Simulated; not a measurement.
All numbers below come from an electronic-structure code, DFT PBE, scalar-relativistic, plane waves, PAW, and for the lanthanide a 4f-in-core norm-conserving potential. All cells share a 770 eV cutoff and Γ-centred k meshes spaced at most about 0.3 Å⁻¹ (about 0.25 or finer for metals, 2π included). No spin polarisation.

Each guess is relaxed in cell and atoms at zero pressure, on a coarse mesh first where it starts far from rest and then on a converged one. The steps can't lower the symmetry of the start, but it can rise. Energies are static (0 K, no zero-point motion).

Two unrelaxed guesses for Er₃Se:

A.

Space group P6/mmm (No. 191). a = 4.704 Å, b = 4.704 Å, c = 6.035 Å, α = 90.00°, β = 90.00°, γ = 120.00°
```csv
atom,site,symmetry,x,y,z
Er,2d,-6m2,0.3333,0.6667,0.5000
Er,1b,6/mmm,0.0000,0.0000,0.5000
Se,1a,6/mmm,0.0000,0.0000,0.0000
```

B.

Space group P6/mmm (No. 191). a = 5.097 Å, b = 5.097 Å, c = 4.775 Å, α = 90.00°, β = 90.00°, γ = 120.00°
```
atom  site  symmetry       x       y       z
  Er    3f       mmm  0.5000  0.0000  0.0000
  Se    1b     6/mmm  0.0000  0.0000  0.5000
```

Question: Where do they end, and which end is lower?

Answer: B ends lower, by 175 meV/atom. A: P6/mmm at 28.9 Å³/atom → P6/mmm at 39.5 Å³/atom; B: P6/mmm at 26.9 Å³/atom → P6/mmm at 27.1 Å³/atom. Counting Er atoms around Se (those within 1.25 times the shortest such distance or 1.15 times the sum of covalent radii, 1.27 where that leaves under three), the end of A has Se 2 and the end of B has Se 12. End of A. Conventional cell: a = 5.842 Å, c = 5.343 Å. Er on a site of symmetry -6m2 has 6 Er at 3.37 Å; around Er on a site of symmetry 6/mmm lie 2 Se at 2.67 Å and 6 Er at 3.37 Å; around Se lie 2 Er at 2.67 Å. End of B. Conventional cell: a = 6.075 Å, c = 3.396 Å. Around Er lie 4 Er at 3.04 Å, 2 Er at 3.40 Å and 4 Se at 3.48 Å; Se is surrounded by 2 Se at 3.40 Å and 12 Er at 3.48 Å.

Ends held by symmetry can be saddle points. Neither end is the lowest form computed: that has space group P4/mmm (No. 123) and lies 0.74 eV/atom below the better end. Even the lowest of the cells shown lies +0.05 eV/atom against the elements. In P6/mmm at 27.1 Å³/atom, P6/mmm at 39.5 Å³/atom an odd number of valence electrons (the lanthanide is held trivalent, its 4f shell in the core) allows no gap without spin; another valence of the lanthanide, a larger cell or a magnetic state could open one. Some types were kept out of the candidates beforehand, so the set may lack a known form.

The lanthanide is trivalent by construction, without f bands, f moments or other valences. The reference runs of the other elements, and any phases without the lanthanide, used 420 eV, which shifts energies against them by under 10 meV/atom. The lanthanide's reference is the lowest of its hcp, dhcp and fcc cells.
